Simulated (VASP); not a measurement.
Write the native input for VASP 6.6.1 that does the following.

```yaml
Task: electric field gradients
Functional: LDA
Potentials_or_basis: VASP PAW LDA potentials, release 64 (S)
Cutoff: 520 eV
k_mesh: 16 × 16 × 16
Occupations: fermi-dirac, width 0.08 eV
Spin: no spin polarisation
Dipole_correction: no
Further_INCAR_settings: ALGO = Fast; EDIFF = 1e-08; NBANDS = 9
```

The structure of S lies in POSCAR:

```
S
1.0
    2.5802925836      0.0000000000      0.0000000000
    0.0000000000      2.5802925836      0.0000000000
    0.0000000000      0.0000000000      2.5802925836
S
1
Direct
    0.0000000000      0.0000000000      0.0000000000
```

This isn't the form of S at room conditions, which is orthorhombic, of S8 rings.

The input as run:

INCAR

```
SYSTEM = S
PREC = Accurate ; ENCUT = 520
EDIFF = 1E-8 ; ISMEAR = -1
SIGMA = 0.08 ; LREAL = .False.
LASPH = .True. ; NELM = 80
ALGO = Fast ; ISIF = 2
LWAVE = .False. ; LCHARG = .False.
GGA = CA ; LEFG = .True.
NBANDS = 9
```

KPOINTS

```
Automatic mesh
0
Gamma
  16 16 16
  0 0 0
```

Potentials or basis: VASP PAW LDA potentials, release 64 (S).

Launch:

```bash
$ cat potpaw_LDA.64/S/POTCAR > POTCAR
$ mpirun -np 1 vasp_std > vasp.out
```

It gave:

```json
{
 "Pressure": "-5.6 GPa",
 "Band gap on the k mesh": "none (metal or under the smearing width)"
}
```

Run time: 19 s on 1 thread of Intel(R) Xeon(R) Platinum 8488C (Sapphire Rapids), on a shared host, peak memory 0.12 GiB.
